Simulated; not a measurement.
A crystal relaxed with r2SCAN has space group Cm (No. 8) and a = 13.668 Å, b = 4.119 Å, c = 7.146 Å, β = 100.7°.

```tsv
atom	site	x	y	z
N	2a	0.0028	0.0000	0.0005
As	2a	0.4990	0.0000	0.4982
As	2a	0.2532	0.0000	0.7666
As	2a	0.2448	0.5000	0.2298
Xx	2a	0.0497	0.5000	0.1459
Xx	2a	0.0559	0.0000	0.7262
Xx	2a	0.3408	0.5000	0.9448
Xx	2a	0.3038	0.0000	0.4381
```

With r2SCAN the gap is 0.03 eV and direct, at Y₂–Γ (0.67 of the way from Y₂). (With 0.02 eV of smearing so small a gap leaves both edges partly filled, and it could close between the points sampled.) With HSE06 the valence top lies at Y₂–Γ (0.60 of the way from Y₂) and the conduction bottom at Γ, 0.09 eV higher; the smallest vertical gap, at Γ, is 0.20 eV. PBE gives no gap: the lowest nominally empty band dips 0.06 eV below the top of the last filled one (its bottom at Y₂, the top at Y₂–Γ (0.60 of the way from Y₂)), so the cell is a metal or semimetal at this level. Meshes: r2SCAN 6×6×4, HSE06 4×4×2, PBE 6×6×4.

**Question.** Which element is Xx?
A. Al
B. B
C. In
D. Ga

**Answer.** C. Xx is In: an ordered 8-atom cell of In4As3N on the zincblende lattice (Cm). N has 4 In at 2.18–2.34 Å; As has 4 In at 2.62–2.73 Å; As has 4 In at 2.57–2.66 Å; As has 4 In at 2.58–2.62 Å; In has 2 N at 2.34 Å and 2 As at 2.62–2.73 Å; In has 1 N at 2.21 Å and 3 As at 2.65–2.66 Å; In has 1 N at 2.18 Å and 3 As at 2.59–2.62 Å; In has 4 As at 2.57–2.62 Å.

Spin-unpolarised throughout. Whether this structure exists isn't addressed.

No spin-orbit coupling is included; it can move band edges with weight on the heavy atoms by tenths of an eV.

Where an edge lies off the special points, it is a point of the mesh or the k point where a search put PBE's edge or least direct gap, reused for the other functionals, whose own edges may lie a little apart.

The meshes of the hybrids are coarse, so their gaps aren't converged to the digits shown.

Wall-clock times with 8 atoms in the input: PBE band structure, 25 s; r2SCAN single point, 32 s; PBE relaxation, 1.7 min; r2SCAN relaxation, 2.4 min; HSE06 single point, 3.5 min. They ran on 4 threads of Arm Neoverse V2. Launch command: `dft run input.yaml --threads 4 --pin off --max-ram 6451MiB --backend cpu --events-out ev --progress --plain --runs-dir out`. Each time covers all that its run computed. The hosts were shared, so the times are rough. The program was a development build.
